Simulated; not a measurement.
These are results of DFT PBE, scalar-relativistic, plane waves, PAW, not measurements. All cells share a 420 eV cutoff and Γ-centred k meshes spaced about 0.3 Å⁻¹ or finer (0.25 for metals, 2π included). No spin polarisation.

All energies are static (0 K, no zero-point motion).

Compare these two cells of Tl₂Te₂S, each relaxed at this level.

A.

```
Tl Te S
1.0
     2.05289    1.18524   10.23547
    -2.05289    1.18524   10.23547
     0.00000   -2.37047   10.23547
Tl Te S
2 2 1
Direct
  0.38954 0.38954 0.38954
  0.61045 0.61045 0.61045
  0.79858 0.79858 0.79858
  0.20142 0.20142 0.20142
  0.00000 0.00000 0.00000
```

B.

```
Tl Te S
1.0
     4.76421    0.00000    0.00000
    -2.38211    4.12593    0.00000
     0.00000    0.00000   10.23246
Tl Te S
2 2 1
Direct
  0.33333 0.66667 0.13840
  0.66667 0.33333 0.86160
  0.33333 0.66667 0.54560
  0.66667 0.33333 0.45440
  0.00000 0.00000 0.00000
```

**Question.** Which form is favoured at zero pressure, and by what margin per atom?

**Answer.** B is lower, by 38 meV/atom. A has space group R-3m (No. 166), 29.9 Å³/atom and no gap on its mesh; B has space group P-3m1 (No. 164), 40.2 Å³/atom and no gap. Counting Te or Tl atoms around S (for each partner element, those within 1.25 times its shortest distance or 1.15 times the sum of covalent radii, where it is the nearest in units of that sum or under 1.3; the shortest distance is added where it is long for a bond), A has S 6 and B has S 6 from 3.1 Å. B holds Te–Te nets (shortest 2.90 Å); in A the shortest Te–Te distance is 3.19 Å, near bonding range too. Both come from trial cells of a structure search, whose lowest cell (P1, 40.0 Å³/atom) lies 62 meV/atom below the lower of the two.

Weakly bound directions are ill-defined at this level, which has no dispersion term (P-3m1), and this can change margins and order among such cells. These runs have no spin–orbit coupling, which can matter for Te and Tl. Cells relaxed within their symmetry can be saddle points. Some types were kept out of the candidates beforehand, so the set may lack a known form.

Run times: 3 of the runs behind this (PBE cell relaxation; inputs of 5 atoms) needed 78 s to 7.1 min of wall time each, on one thread of Arm Neoverse V1. Launch command: `dft run input.yaml --threads 1 --pin off --max-ram 2560MiB --backend cpu --events-out ev --progress --plain --runs-dir out`. The hosts were shared, so the times are rough. The program was a development build.
